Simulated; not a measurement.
Mn₂As: from a trial structure to a relaxed crystal

The calculation used DFT PBE, scalar-relativistic, plane waves, PAW. Cutoff 420 eV, Γ-centred k mesh, Gaussian smearing, no spin polarisation in the final step.

Mn₂As was placed on the AlB2 structure type (P6/mmm, No. 191), with As in place of Al, Mn in place of B, at a guessed volume.

```
Mn As
1.0
     3.58883    0.00000    0.00000
    -1.79441    3.10801    0.00000
     0.00000    0.00000    3.87498
Mn As
2 1
Direct
  0.33333 0.66667 0.50000
  0.66667 0.33333 0.50000
  0.00000 0.00000 0.00000
```

Steps on the 12×12×12 mesh (3 atoms). 10 of 12 steps are shown, and the free energy counts from the last. Trial steps that were taken back and renewals of the plane-wave basis can be among the rows.

| step | ΔF (meV/atom) | V (Å³/atom) | P (GPa) |
| --- | --- | --- | --- |
| 1 | 266.8 | 14.41 | 0.57 |
| 2 | 184.4 | 14.09 | 1.08 |
| 3 | 112.4 | 13.98 | -2.48 |
| 4 | 56.6 | 13.37 | 0.45 |
| 5 | 11.6 | 13.07 | -0.29 |
| 6 | 2.8 | 12.63 | 1.78 |
| 7 | 0.9 | 12.90 | -1.10 |
| 8 | 0.6 | 12.82 | 0.07 |
| 10 | 0.0 | 12.82 | 0.16 |
| 12 | 0.0 | 12.83 | 0.00 |

A final relaxation ran on a 12×12×16 mesh. The relaxed crystal, P6/mmm (No. 191):

Space group P6/mmm (No. 191). a = 3.859 Å, b = 3.859 Å, c = 2.983 Å, α = 90.00°, β = 90.00°, γ = 120.00°
| atom | site | symmetry | x | y | z |
| --- | --- | --- | --- | --- | --- |
| Mn | 2d | -6m2 | 0.3333 | 0.6667 | 0.5000 |
| As | 1a | 6/mmm | 0.0000 | 0.0000 | 0.0000 |

```yaml
Volume_per_atom: 12.82 Å³
Density: 7.98 g/cm³
Energy_over_the_elements: 0.41 eV/atom
Gap_on_the_12×12×16_mesh: 0 eV (a metal)
```

Formation energies are uncorrected and refer to the elements' standard structures at the same level.

The final run used a 12×12×16 mesh on its 3-atom cell and 0.10 eV smearing. The k mesh leaves about 4 meV/atom of noise in metals.

A structure relaxed within its symmetry needn't be a true minimum.

Cost: 3 runs of about 4.6 core-minutes in all, on Arm Neoverse V2 (shared hosts).